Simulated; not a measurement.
CaBr2 (2H monolayer) was relaxed with 5 functionals in a plane-wave code, cell and atoms free, the symmetry of the start kept (meshes: PBE 12×12×1, r2SCAN 6×6×1, PBEsol 6×6×1, LDA 6×6×1, HSE06 6×6×1). Values at 0 K without nuclear motion; spin polarisation is off, and the phase may be a hypothetical one.

The HSE06 result:
```cif
data_structure
_symmetry_space_group_name_H-M 'P 1'
_symmetry_Int_Tables_number 1
_cell_length_a 4.1010
_cell_length_b 4.1010
_cell_length_c 31.1866
_cell_angle_alpha 90.000
_cell_angle_beta 90.000
_cell_angle_gamma 120.000
_cell_volume 454.23
loop_
_atom_site_label
_atom_site_type_symbol
_atom_site_fract_x
_atom_site_fract_y
_atom_site_fract_z
_atom_site_occupancy
Ca1 Ca 0.33333 0.66667 0.28859 1
Br1 Br 0.66667 0.33333 0.34450 1
Br2 Br 0.66667 0.33333 0.23267 1
```
Periodic in the plane only; c spans the vacuum.

The sheet's in-plane cell has a = 4.101 Å, b = 4.101 Å (γ = 120.0°), and its outermost atoms lie 3.49 Å apart along the normal. Around Ca lie 6 Br at 2.94 Å; around Br lie 3 Ca at 2.94 Å.

(1) How does the cell change with PBE?

(2) How does the cell change with r2SCAN?

(3) Held at the r2SCAN cell, what mean stress do LDA and PBE find, and does its sign point to their own minimum?

Results:

(1) a = 4.108 Å; the area differs by +0.4 % from HSE06's. Around Ca lie 6 Br at 2.95 Å; around Br lie 3 Ca at 2.95 Å.

(2) a = 4.077 Å; the area differs by -1.2 % from HSE06's. Around Ca lie 6 Br at 2.93 Å; around Br lie 3 Ca at 2.93 Å.

(3) Yes. LDA -1.63 N/m, and its relaxed area is -6.5 % from r2SCAN's; PBE +0.38 N/m, and its relaxed area is +1.5 % from r2SCAN's. Compression counts positive, so a positive stress asks for a larger cell.

Run times: 7 timed runs behind this (inputs of 3 atoms) took 6.2 to 70 s of wall time each (median 30 s), on 2 threads of AMD EPYC 7R13 (Zen 3), plus one NVIDIA H100 GPU for 5 of the runs. For example: LDA single point, 6.2 s on 2 threads; HSE06 relaxation, 70 s on one NVIDIA H100 GPU, with 2 threads. The times give a sense of scale, and aren't a controlled comparison. The hosts were shared with other jobs. The program was a development build.
